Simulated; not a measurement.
HfAs (antiNiAs structure)

The computed numbers are results of PBE, scalar-relativistic (no spin polarisation) in a plane-wave PAW code at 420 eV, 10×10×6 k-mesh, Gaussian smearing of 0.05 eV. The datasets are the program's generated set soft_2.

```
CELL_PARAMETERS angstrom
3.70733 0.00000 0.00000
-1.85367 3.21064 0.00000
0.00000 0.00000 6.75352
ATOMIC_POSITIONS crystal
Hf 0.33333 0.66667 0.25000
Hf 0.66667 0.33333 0.75000
As 0.00000 0.00000 0.00000
As 0.00000 0.00000 0.50000
```

The cell came from substitution into a structure type; no database entry of this phase was matched, which doesn't show that none exists.

The cell above was scaled in volume, and shape and atoms were relaxed at each volume within its symmetry. Energies are counted from the cell above.

Cell and atoms are those of this level's equilibrium.

```json
{"V (Å³/atom)": "18.99", "ΔE (meV/atom)": "25.2", "P (GPa)": "7.7"}
{"V (Å³/atom)": "19.29", "ΔE (meV/atom)": "13.0", "P (GPa)": "5.4"}
{"V (Å³/atom)": "19.69", "ΔE (meV/atom)": "3.1", "P (GPa)": "2.6"}
{"V (Å³/atom)": "20.10", "ΔE (meV/atom)": "0.0", "P (GPa)": "0.0"}
{"V (Å³/atom)": "20.50", "ΔE (meV/atom)": "3.0", "P (GPa)": "-2.3"}
{"V (Å³/atom)": "20.90", "ΔE (meV/atom)": "?", "P (GPa)": "?"}
{"V (Å³/atom)": "21.50", "ΔE (meV/atom)": "33.1", "P (GPa)": "-7.1"}
{"V (Å³/atom)": "22.11", "ΔE (meV/atom)": "64.3", "P (GPa)": "-9.4"}
```

Question: Fill in the withheld row.

Answer: ΔE (meV/atom): 11.4, P (GPa): -4.4.

Question: What do the points give for the equilibrium volume, the bulk modulus and its pressure derivative (third-order Birch–Murnaghan)?

Answer: V0 = 20.10 Å³/atom, B0 = 121 GPa, B0′ = 4.2.

B0·V0 = 120.9 GPa × 20.10 Å³ = 15.16 eV/atom sets the scale: near the minimum ΔE ≈ ½ B0 V0 x², with x = V/V0 − 1, and a pressure of 1.2 GPa squeezes the volume by about 1 %. At the ends of the curve: x = −5.5 % predicts 22.9 meV/atom and the run gives 25.2; x = +10.0 % predicts 75.9 meV/atom and the run gives 64.3. The lopsidedness is anharmonic: atoms resist being pushed together more than being pulled apart.

Scalar-relativistic only: spin–orbit splittings of the heavy atoms' levels are missing. The run is a metal.

Wall-clock times with 4 atoms in the input, where recorded: PBE fixed-volume relaxation (7 runs), 14 to 35 s each; PBE single point, 49 s. They ran on 2 threads of Arm Neoverse V1. Launch command: `dft run input.yaml --threads 2 --pin off --max-ram 2662MiB --backend cpu --events-out ev --progress --plain --runs-dir out`. The times give a sense of scale, and aren't a controlled comparison. The hosts were shared, and the program was a development build.
